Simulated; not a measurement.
## How far is this BN from the hull?

Computed with DFT PBE, scalar-relativistic, plane waves, PAW. Settings: cutoff 420 eV, Γ-centred meshes spaced at most about 0.3 Å⁻¹ (2π included), Gaussian smearing. No spin polarisation.

Formation energies are uncorrected and refer to the elements' standard structures at the same level (N₂ as a molecule).

These are static total energies at zero pressure. No dispersion correction is applied, so the spacing and binding between layers, chains or molecules are poorly described (P6_3/mmc), and this can change margins and order among such cells.

The competitors are the elements and 2 reference phases of this chemical system (from databases or known types: B13N2, BN), relaxed at the same level; other known phases may be missing.

The candidate was reached from: BN type (F-43m) distorted into a subgroup, changed on relaxing.

```yaml
crystal:
  lattice:
    - [0.00000, 1.81238, 1.81238]
    - [1.81238, 0.00000, 1.81238]
    - [1.81238, 1.81238, 0.00000]
  atoms:
    - { symbol: B, position: [0.50000, 0.50000, 0.50000] }
    - { symbol: N, position: [0.75000, 0.75000, 0.75000] }
```

Task: Where does it stand against these competitors?

Result: Not the lowest form: another structure of the same formula lies lower. Its formation energy is -1.174 eV/atom. The lowest competing phase at this composition is this:

```
phase         space group             source  share of atoms  ΔE_f (eV/atom)
   BN  P6_3/mmc (No. 194)  Materials Project          1.0000          -1.252
```

The candidate lies 78 meV/atom above this phase (77 meV/atom from unrounded values). The same end was reached from a cell as deposited in COD. It is metastable at best. Checks: no imaginary mode on a 4×4×4 q mesh. It has the zinc blende type.
